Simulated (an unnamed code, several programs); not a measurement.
B₂SbAs as one 4-atom ordering (R3m) on the zincblende lattice, relaxed with r2SCAN in the unnamed code (plane waves, PAW): space group R3m (No. 160), trigonal; conventional cell a = 3.555 Å, c = 17.436 Å, 15.90 Å³ an atom. As has 4 B at 2.06–2.16 Å; Sb has 4 B at 2.21–2.28 Å; B has 3 As at 2.16 Å and 1 Sb at 2.28 Å; B has 1 As at 2.06 Å and 3 Sb at 2.21 Å. The cell was then scaled with its shape and fractional coordinates held, which makes it stiffer than a relaxed compression. Values at 0 K without nuclear motion; spin polarisation is off, and the phase may be a hypothetical one.

| V (Å³/atom) | E (meV/atom) |
| --- | --- |
| 14.948 | 23.68 |
| 15.902 | 0.00 |
| 16.379 | 5.06 |
| 16.856 | 19.25 |

Question: Pass a cubic E = c₀ + c₁u + c₂u² + c₃u³, with u = V − 16.021 Å³, through these points.

Answer: c₀ = 0.32, c₁ = +5.427, c₂ = 22.706, c₃ = -2.4609 (meV and Å³).

Question: Where is the minimum, and what bulk modulus follows?

Answer: dE/du = 0 at u = -0.117, so V₀ = 15.90 Å³. B = V₀ d²E/dV² = 15.90 × (2c₂ + 6c₃u) = 15.90 × 47.144 = 750 meV/Å³, and 1 meV/Å³ is 0.16022 GPa: 120 GPa. A third-order Birch-Murnaghan fit to all five points gives 15.90 Å³ and 119 GPa.

Question: Predict the energy and the pressure at the withheld volume, 15.425 Å³.

Answer: With u = -0.596: E ≈ 5.67 meV and P = −dE/dV ≈ +3.89 GPa. The run gives 5.60 meV and, from its stress, +3.87 GPa.

Timing: 5 of the runs behind this (r2SCAN single point; inputs of 4 atoms) took 19 to 21 s of wall time each (median 20 s), on 2 threads of Arm Neoverse N1. Launch command: `dft run input.yaml --threads 2 --pin off --max-ram 2764MiB --backend cpu --events-out ev --progress --plain --runs-dir out`. The hosts were shared with other jobs. The unnamed code was a development build.
